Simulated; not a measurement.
# ThRu2 in the MgCu2-type structure

**The experiment.** The Crystallography Open Database holds a cell as deposited of cubic ThRu2 (space group Fd-3m), temperature not stated (1982): a = 7.652 Å, 18.67 Å³/atom.

Level of theory: DFT, PBE, scalar-relativistic, no spin polarisation; plane waves to 420 eV with PAW datasets, Γ-centred 8×8×8 mesh, 0.05 eV Gaussian smearing. The datasets are the program's generated set soft_2.

```cif
data_structure
_symmetry_space_group_name_H-M 'P 1'
_symmetry_Int_Tables_number 1
_cell_length_a 5.4226
_cell_length_b 5.4226
_cell_length_c 5.4226
_cell_angle_alpha 60.000
_cell_angle_beta 60.000
_cell_angle_gamma 60.000
_cell_volume 112.75
loop_
_atom_site_label
_atom_site_type_symbol
_atom_site_fract_x
_atom_site_fract_y
_atom_site_fract_z
_atom_site_occupancy
Th1 Th 0.75000 0.75000 0.75000 1
Th2 Th 0.50000 0.50000 0.50000 1
Ru1 Ru 0.12500 0.12500 0.12500 1
Ru2 Ru 0.62500 0.12500 0.12500 1
Ru3 Ru 0.12500 0.62500 0.12500 1
Ru4 Ru 0.12500 0.12500 0.62500 1
```

The start was a prototype's sites filled with these elements; the Crystallography Open Database holds the compound in this structure.

The cell above was scaled in volume, its shape and atoms being fixed by the lattice's symmetry. Energies are counted from the cell above.

The cell is relaxed to zero pressure at this level.

| V (Å³/atom) | ΔE (meV/atom) | P from the stress (GPa) |
| --- | --- | --- |
| 17.758 | 33.78 | 11.04 |
| 18.040 | 17.36 | 7.70 |
| 18.416 | 4.18 | 3.65 |
| 18.792 | 0.00 | 0.00 |
| 19.167 | 3.95 | -3.28 |
| 19.543 | 15.18 | -6.23 |
| 20.107 | 44.12 | -10.09 |
| 20.671 | 85.63 | -13.39 |

**Question.** Do the energies and the pressures agree? Compare −ΔE/ΔV between neighbouring points (1 meV/Å³ = 0.1602 GPa) with the mean of their pressures.

**Answer.** 
```tsv
interval (Å³/atom)	−ΔE/ΔV (GPa)	mean P (GPa)
17.76 to 18.04	9.3	9.4
18.04 to 18.42	5.6	5.7
18.42 to 18.79	1.8	1.8
18.79 to 19.17	-1.7	-1.6
19.17 to 19.54	-4.8	-4.8
19.54 to 20.11	-8.2	-8.2
20.11 to 20.67	-11.8	-11.7
```
They differ by 0.07 GPa at most.

**Question.** What do the two routes give for V0, B0 and B0′?

**Answer.** A third-order Birch–Murnaghan fit of the energies: V0 = 18.79 Å³/atom, B0 = 173 GPa, B0′ = 4.3. A polynomial of P in ln V, with B = −dP/d ln V at P = 0: V0 = 18.79 Å³/atom, B0 = 173 GPa, B0′ = 4.3.

B0·V0 = 172.7 GPa × 18.79 Å³ = 20.26 eV/atom sets the scale: near the minimum ΔE ≈ ½ B0 V0 x², with x = V/V0 − 1, and a pressure of 1.7 GPa squeezes the volume by about 1 %. At the ends of the curve: x = −5.5 % predicts 30.5 meV/atom and the run gives 33.8; x = +10.0 % predicts 101.5 meV/atom and the run gives 85.6. The curve is steeper than the parabola on the compressed side and flatter on the expanded side: the bulk modulus rises with pressure.

**Comparison.** The computed cell (7.669 Å, 18.79 Å³/atom) differs from the database's by +0.7 % in volume, about +0.2 % in length. PBE usually overestimates volumes by a few per cent.

For elements this heavy, spin–orbit coupling would shift levels and gaps; it isn't included here. The run is a metal.

Cost: 8 of the runs behind this (PBE single point; inputs of 6 atoms) took 2 to 18 s of wall time each (median 2.5 s), on 4 threads of Arm Neoverse V2. Launch command: `dft run input.yaml --threads 4 --pin off --max-ram 8192MiB --backend cpu --events-out ev --progress --plain --runs-dir out`. The hosts were shared, and the program was a development build.
